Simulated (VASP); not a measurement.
# F₂: screened Coulomb integrals of an active space by constrained RPA, by bond length

F₂, molecule in box, 2 atoms in the cell. PBE, constrained RPA for the effective Coulomb interaction; PAW potentials F_GW (PBE set).

| Bond length | Empty bands asked for | Screened Coulomb integral, mean over all pairs of target states (eV) | Bare Coulomb integral, mean over all pairs (eV) | Time (s) |
|---|---|---|---|---|
| 1.238 Å, 0.90 times the bond of the free molecule (measured, or relaxed with PBE0-D4) | 194 | 13.72 | 17.35 | 44 |
| 1.307 Å, 0.95 times the bond of the free molecule (measured, or relaxed with PBE0-D4) | 197 | 13.86 | 17.53 | 44 |
| 1.376 Å, 1.00 times the bond of the free molecule (measured, or relaxed with PBE0-D4) | 199 | 13.79 | 17.44 | 47 |
| 1.444 Å, 1.05 times the bond of the free molecule (measured, or relaxed with PBE0-D4) | 202 | 13.65 | 17.26 | 47 |
| 1.513 Å, 1.10 times the bond of the free molecule (measured, or relaxed with PBE0-D4) | 204 | 13.49 | 17.06 | 45 |
| 1.651 Å, 1.20 times the bond of the free molecule (measured, or relaxed with PBE0-D4) | 209 | 13.16 | 16.65 | 46 |
| 1.788 Å, 1.30 times the bond of the free molecule (measured, or relaxed with PBE0-D4) | 214 | 12.83 | 16.27 | 51 |

Limits: bands 6 and 7 have equal energies, and equal levels are mixed arbitrarily, so single integrals with them aren't fixed.

## Input of the first row

INCAR.step1:
```
ALGO     = Normal         # electronic algorithm
EDIFF    = 1E-7           # SCF threshold, eV
ENCUT    = 490            # plane-wave cutoff, eV
GGA      = PE             # functional
ISMEAR   = -1             # smearing method
LASPH    = True           # aspherical terms in the spheres
LCHARG   = False          # write CHGCAR
LWAVE    = True           # write WAVECAR
NELM     = 150            # most SCF steps
PREC     = Accurate       # precision mode
SIGMA    = 0.02           # smearing width, eV
```

INCAR.step2, as INCAR.step1 but for:
```
- NELM = 150
+ LOPTICS = True
+ NBANDS = 201
+ NELM = 40
+ NELMIN = 12
```

INCAR.step3:
```
ALGO     = CRPA           # electronic algorithm
ENCUT    = 490            # plane-wave cutoff, eV
ENCUTGW  = 80             # cutoff of the response function
GGA      = PE             # functional
ISMEAR   = -1             # smearing method
LASPH    = True           # aspherical terms in the spheres
LCHARG   = False          # write CHGCAR
LOCALIZED_BASIS= BLOCH        
LWAVE    = False          # write WAVECAR
NBANDS   = 204            # bands
NCRPA_BANDS= 6 7 8        
NTARGET_STATES= 6 7 8        
PREC     = Accurate       # precision mode
PRECFOCK = Fast         
SIGMA    = 0.02           # smearing width, eV
```

KPOINTS:
```
k-points
0
Gamma
  1 1 1
```

POSCAR:
```
F
1.0
    9.0500000000      0.0000000000      0.0000000000
    0.0000000000      8.3800000000      0.0000000000
    0.0000000000      0.0000000000      8.5300000000
F
2
Direct
    0.4419325900      0.5228114600      0.4688745600
    0.5580674100      0.4771885400      0.5311254400
```

Commands (each step's output is kept before the next begins):
```
cat potpaw_PBE.64/F_GW/POTCAR > POTCAR
cp INCAR.step1 INCAR
mpirun -np 4 vasp_std > vasp.out
cp INCAR.step2 INCAR
mpirun -np 4 vasp_std > vasp.out
cp INCAR.step3 INCAR
mpirun -np 4 vasp_std > vasp.out
```

VASP 6.6.1 took 44 s on 4 cores (AMD EPYC 7R13 (Zen 3)), a shared host.
